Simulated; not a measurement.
All numbers below come from DFT PBE, scalar-relativistic, plane waves, PAW. All cells share a 420 eV cutoff and Γ-centred k meshes spaced about 0.3 Å⁻¹ or finer (0.25 for metals, 2π included). No spin polarisation.

These are static total energies at zero pressure.

Compare these two cells of Tl₃O, each relaxed at this level.

A.

Space group P-62m (No. 189). a = 6.272 Å, b = 6.272 Å, c = 3.556 Å, α = 90.00°, β = 90.00°, γ = 120.00°
```csv
atom,site,symmetry,x,y,z
Tl,3f,m2m,0.6410,0.6410,0.0000
O,1a,-62m,0.0000,0.0000,0.0000
```

B.

Space group I4/mmm (No. 139). a = 4.295 Å, b = 4.295 Å, c = 11.751 Å, α = 90.00°, β = 90.00°, γ = 90.00°
| atom | site | symmetry | x | y | z |
| --- | --- | --- | --- | --- | --- |
| Tl | 4e | 4mm | 0.0000 | 0.0000 | 0.3076 |
| Tl | 2a | 4/mmm | 0.0000 | 0.0000 | 0.0000 |
| O | 2b | 4/mmm | 0.5000 | 0.5000 | 0.0000 |

Question: Which would you expect to be lower, and how large is the difference?

Answer: A is lower, by 17 meV/atom. A has space group P-62m (No. 189), 30.3 Å³/atom and no gap on its mesh; B has space group I4/mmm (No. 139), 27.1 Å³/atom and no gap. Counting Tl atoms around O (those within 1.25 times the shortest such distance or 1.15 times the sum of covalent radii), A has O 3 and B has O 2. The lower one is the more open, so pressure narrows the difference. Both come from trial cells of a structure search, whose lowest cell (C2/m, 27.0 Å³/atom) lies 111 meV/atom below the lower of the two.

The k mesh leaves some 4 meV/atom of noise in the energy of each metallic cell. Spin–orbit coupling, which can matter for Tl, is left out. In P-62m, I4/mmm an odd number of electrons in the primitive cell allows no gap without spin; a larger cell or a magnetic state could open one. With atoms moved at random, A (by 90 meV/atom) fell into a lower structure. B had no clear such test and can be a saddle point. Some types were kept out of the candidates beforehand, so the set may lack a known form.

Timing: 3 of the runs behind this (PBE cell relaxation; inputs of 4 atoms) took 2.1 to 3.1 min of wall time each, on one thread of Intel Xeon at 2.7 GHz. Launch command: `dft run input.yaml --threads 1 --pin off --max-ram 2560MiB --backend cpu --events-out ev --progress --plain --runs-dir out`. The hosts were shared with other jobs. The program was a development build.
